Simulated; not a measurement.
## What DFT gives for LaCoO3

```
CELL_PARAMETERS angstrom
3.88772 0.00000 0.00000
0.00000 3.88772 0.00000
0.00000 0.00000 3.88772
ATOMIC_POSITIONS crystal
Co 0.00000 0.00000 0.00000
O 0.50000 0.00000 0.00000
O 0.00000 0.50000 0.00000
O 0.00000 0.00000 0.50000
La 0.50000 0.50000 0.50000
```

Single point with PBE, with U_eff = 2.97 eV on Co d (all-electron-ortho-atomic projectors), collinear spin. Cutoff 420 eV, PAW datasets, 6×6×6 Γ-centred k mesh, gaussian filling (width 0.0111 eV).

Magnetic state (reached from a saved solution, and it need not be the lowest): Co1 up.

**Contacts.** Co–O at 1.94 Å: least valence density 0.65 e/Å³ and ELF 0.18 there. La–O at 2.75 Å: least valence density 0.21 e/Å³ and ELF 0.11 there. Both are smooth PAW fields, read partly inside the augmentation spheres.
**Moments.** Co1 +2.04 μB of spin moment in Bader basins; net size 2.00 μB a cell.
**Charges.** Bader charges in e: La +2.11, Co +1.47, O -1.19. In the mean La gives up most and O takes most.
**Electronic structure.** It is a metal, with about 0.66 states/eV a cell as the mean within 0.25 eV of the Fermi level, mostly O p (56 %) and Co d (38 %).
**Stress.** The pressure is -1.6 GPa (compression positive), so with the atoms held at these fractions the cell would first shrink. The principal stresses -2.0, -2.0, -1.0 GPa differ, so its shape would change too.

Origin: a known structure type with other elements, at an estimated volume, so it need not be a known compound. Caveats: another magnetic order, which this cell may not hold, can open a gap.

Run time: the run behind this (5 atoms in its input) needed 1.7 min on one thread (processor not recorded). The program was a development build.
